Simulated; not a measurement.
The elements of this relaxed trial crystal are hidden behind letters.

```
lattice vectors (Å)
  -1.3612    1.3612    5.8301
   1.3612   -1.3612    5.8301
   1.3612    1.3612   -5.8301
fractional positions
X 0.3250 0.3250 0.0000
X 0.6750 0.6750 0.0000
Z 0.0000 0.0000 0.0000
```

These are results of DFT PBE, scalar-relativistic, plane waves, PAW, not measurements. Cutoff 420 eV, Γ-centred 18×18×18 mesh (3-atom cell), Gaussian smearing of 0.10 eV, no spin polarisation.

- Space group: I4/mmm (No. 139)
- Conventional cell: a = 2.722 Å, c = 11.660 Å
- Volume per atom: 14.40 Å³
- Density: 15.27 g/cm³
- Formation energy: −0.01 eV/atom
- Gap on the 18×18×18 mesh of the 3-atom cell: 0 eV (a metal)

Energies are uncorrected and count from the elements' standard states at the same level.

Q: X is a d-block element of period 5 and Z is a d-block element of period 6. Which elements are they?

A: X = Ru, Z = Pt, so the formula is Ru2Pt. Density times volume gives a mean mass of 15.27 × 14.40/1.6605 = 132.4 u per atom, and this set has 132.4 u. Among the elements that the hints allow, noble gases aside, only these give it. Ru has 8 Ru at 2.60–2.72 Å and 4 Pt at 2.80 Å; around Pt lie 4 Pt at 2.72 Å and 8 Ru at 2.80 Å.

Spin–orbit coupling, which can matter for Pt, is left out. A later test with randomly moved atoms came back to the same energy, though modes that don't fit the test's cell weren't probed.

Wall-clock times with 3 atoms in the input, where recorded: PBE single point, 4.3 s; PBE cell relaxation (2 runs), 9.2 to 39 s each. They ran on one thread of AMD EPYC 9R45 (Zen 5). Launch command: `dft run input.yaml --threads 1 --pin off --max-ram 2560MiB --backend cpu --events-out ev --progress --plain --runs-dir out`. The times give a sense of scale, and aren't a controlled comparison. The hosts were shared, and the program was a development build.
